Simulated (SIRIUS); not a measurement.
## Ta2Rh in SIRIUS: the effect of functional

Crystal: Ta2Rh.

```
Ta Rh
1.0
     4.03333    0.00000    0.00000
     0.00000    4.03333    0.00000
     0.00000    0.00000    2.65698
Ta Rh
2 1
Direct
  0.00000 0.50000 0.50000
  0.50000 0.00000 0.50000
  0.00000 0.00000 0.00000
```

The cell was built by a generator and needn't be a form met in nature.

Alike in all runs:

- Program: SIRIUS 7.10.0
- Task: single point
- Potentials or basis: PseudoDojo 0.4.1 PBE standard (scalar relativistic)
- Cutoff: 1202 eV
- Density cutoff: 4809 eV
- k mesh: 4 × 4 × 5
- Occupations: fermi-dirac, width 0.05 eV
- Spin: no spin polarisation

```csv
functional,pressure (GPa)
LDA,89.9
PBEsol,96.3
RPBE,110.3
revPBE,109.1
BLYP,117.1
PW91,106.1
AM05,94.5
B86bPBE,107.8
B97-D,?
mPWLYP,117.0
```

Question: What does the run with functional B97-D give?

Answer: Pressure 102.9 GPa.

Caveats: all runs use coarse meshes; the pressure on the cell as given is tens of GPa; the potentials were made for another functional, which shifts forces and pressure.

Runs at the PBE level aren't shown here.

Cost: 10 timed runs behind this (inputs of 3 atoms) took 58 to 62 s of wall time each (median 60 s), on one thread of Arm Neoverse V2. Of these: B86bPBE single point, 58 s; LDA single point, 60 s; AM05 single point, 61 s; revPBE single point, 62 s. Each time covers all that its run computed. The hosts were shared with other jobs, which can slow a run.
